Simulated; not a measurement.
# Molecular dynamics: MoRh3

The command:

```bash
dft run input.yaml --threads 2 --pin off --max-ram 2560MiB --backend cpu --events-out ev --progress --plain --runs-dir out
```

The input file (plane waves):

```yaml
crystal:
  lattice:
    - [5.559314, 0.0, 0.0]
    - [2.826581, -6.441524, 0.0]
    - [0.0, 0.0, 10.442354]
  atoms:
    - { symbol: Mo, position: [0.498597, 0.06558, 0.177938] }
    - { symbol: Mo, position: [0.768204, 0.485458, 0.09974] }
    - { symbol: Rh, position: [0.82365, 0.792983, 0.023356] }
    - { symbol: Rh, position: [0.865905, 0.728791, 0.283335] }
    - { symbol: Rh, position: [0.994285, 0.127182, 0.193043] }
    - { symbol: Rh, position: [0.388197, 0.800734, 0.28617] }
    - { symbol: Rh, position: [0.382914, 0.787703, 0.016275] }
    - { symbol: Rh, position: [0.279624, 0.510943, 0.150497] }
kpoints:
  mp_grid: { grid: [3, 3, 2] }
magnetization:
  spin_polarized: false
scf:
  occupations: { method: fermi_dirac, width: 0.1 }
  mixing: { algorithm: anderson, beta: 0.95, ndim: 1, preconditioner: none }
  max_iter: 75
hamiltonian:
  pseudopotentials: { kind: paw }
  xc: pbe
basis:
  ecutwfc: 420
md:
  timestep: 1.0
  n_steps: 8
  ensemble: nve
  temperature: 100.0
  initial_velocities: maxwell_boltzmann
  seed: 773553
```

Origin of the cell: a slab in vacuum, so it need not be a known compound.

Output (shortened):

```
Warning: md: disabling space-group detection — thermal motion breaks the input geometry's symmetry, so no spatial operation reduces the k-mesh or symmetrises the density; time reversal is kep […]
Pseudopotentials: kind: paw
Pseudopotential: Mo, paw, valence charge 14, recommended cutoff 420 eV (normal), Mo.paw
Pseudopotential: Rh, paw, valence charge 17, recommended cutoff 420 eV (normal), Rh.paw
Functional definition: PBE
  exchange = pbe_x(kappa = kappa, mu = beta*pi^2/3)
  correlation = pbe_c(beta = beta)
Crystal: 8 atoms, lattice volume = 373.945 Å³
Basis set: ecut = 420 eV, 7323 PW (Γ), exchange–correlation on 80×96×144 points (8 copies of the dense FFT grid, shifted against one another)
Bands: 78, of which v1, the nominal top of the filled ones, is band 65 counted from 1 (64 counted from 0)
Symmetry: 1 space group operations
k-points: 10 of 18 (time reversal used)
[… 4 lines left out …]
Initial density: superposition of atomic densities (neutral atoms: chi_scale 0, normalization atom), corrected by the library's trained network
Functional: x = pbe(κ = 0.804, μ = 0.219515), c = pbe(β = 0.066725)
SCF iter   1: F=—  HF=-48317.862670 eV  Δρ=1.10e-2  dr2=6.91e-1
SCF iter   2: F=—  HF=-48325.759303 eV  Δρ=1.17e-1  dr2=1.54e2
SCF iter   3: F=—  HF=-49236.900319 eV  Δρ=5.64e-1  dr2=5.90e3  defer=34
SCF iter   4: F=—  HF=-63616.700477 eV  Δρ=1.67e0  dr2=4.24e4  defer=106
SCF iter   5: F=—  HF=-99609.686380 eV  Δρ=2.70e0  dr2=8.83e4  defer=116
[… 5 lines left out …]
SCF iter  11: F=—  HF=-103148.760780 eV  Δρ=2.89e0  dr2=8.98e4  defer=117
SCF iter  12: F=—  HF=-104203.208650 eV  Δρ=2.89e0  dr2=8.98e4  defer=124
SCF iter  13: F=—  HF=-103147.710191 eV  Δρ=2.89e0  dr2=8.98e4  defer=119
SCF iter  14: F=—  HF=-104202.873403 eV  Δρ=2.89e0  dr2=8.98e4  defer=124
SCF iter  15: F=—  HF=-103147.689844 eV  Δρ=2.89e0  dr2=8.98e4  defer=119
```

The run was cut off at its time limit.

The input was spoiled on purpose: mixing far too strong.

The run took 410 s of wall time on 2 CPU thread(s) of a shared host, from the program's own first density.
